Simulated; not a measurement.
ZrOTe (Janus 1T monolayer), relaxed with r2SCAN in a PAW code. In-plane lattice: a = 3.570 Å, b = 3.570 Å, γ = 120.0°; thickness between the outer nuclei 2.72 Å. Zr is surrounded by 3 O at 2.18 Å and 3 Te at 2.88 Å; O is surrounded by 3 Zr at 2.18 Å; Te is surrounded by 3 Zr at 2.88 Å.

The axes x, y and z are those of this cell:
```
Zr O Te
1.0
     3.57045    0.00000    0.00000
    -1.78523    3.09210    0.00000
     0.00000    0.00000   30.32063
Zr O Te
1 1 1
Direct
  0.00000 0.00000 0.31110
  0.33333 0.66667 0.33451
  0.66667 0.33333 0.24487
```
Periodic in the plane only; c spans the vacuum.

Unstrained: HSE06 gives an indirect gap of 0.444 eV, from Γ to k = (0.245, 1/4, 0); the least direct gap is 0.936 eV at Γ. Meshes: HSE06 6×6×1. Strains are changes of length per length, and xy shears are angles. After each strain the atoms were relaxed again with r2SCAN within the symmetry that the strain leaves, so tilts or polar shifts that break it weren't tested; points keep the names that they have in the unstrained zone. (Calculated; spin-unpolarised; the phase may be known or hypothetical.)

**Question.** Estimate what uniaxial +0.5 % along x, other directions held does to the gap.

**Answer.** HSE06: the gap goes from 0.444 to 0.457 eV (+0.013 eV); the edges go from Γ → (0.245, 1/4, 0) to Γ → Γ–K (0.75).

**Question.** Apply xy shear, engineering strain (angle) -2.0 %. How far does the gap move, against the unstrained cell?

**Answer.** HSE06: the gap goes from 0.444 to 0.332 eV (-0.112 eV); the edges go from Γ → (0.245, 1/4, 0) to Γ → Γ–K (0.75).

**Question.** Estimate what uniaxial -0.5 % along y, other directions held does to the gap.

**Answer.** HSE06: the gap goes from 0.444 to 0.376 eV (-0.068 eV); the edges go from Γ → (0.245, 1/4, 0) to Γ → Γ–K (0.73).

**Question.** Apply in-plane biaxial +1.0 %. How far does the gap move, against the unstrained cell?

**Answer.** HSE06: the gap goes from 0.444 to 0.582 eV (+0.138 eV); the edges go from Γ → (0.245, 1/4, 0) to Γ → Γ–K (0.77).

No spin-orbit coupling is included; it can move band edges with weight on the heavy atoms by tenths of an eV.

Where an edge lies off the special points, it is a point of the mesh or the k point where a search put PBE's edge or least direct gap, reused for the other functionals, whose own edges may lie a little apart.

Coordinates of k points refer to the reciprocal vectors of the primitive cell of the runs.

The meshes of the hybrids are coarse, so their gaps aren't converged to the digits shown.

For some runs the program warns that the potential is rough where the density is thin, which bears on empty states near the vacuum.

Cost: 5 timed runs behind this (HSE06 single point; inputs of 3 atoms) took 1.7 to 7.3 min of wall time each (median 5.2 min), on 4 threads of Arm Neoverse V2. Launch command: `dft run input.yaml --threads 4 --pin off --max-ram 5529MiB --backend cpu --events-out ev --progress --plain --runs-dir out`. The hosts were shared with other jobs. The program was a development build.
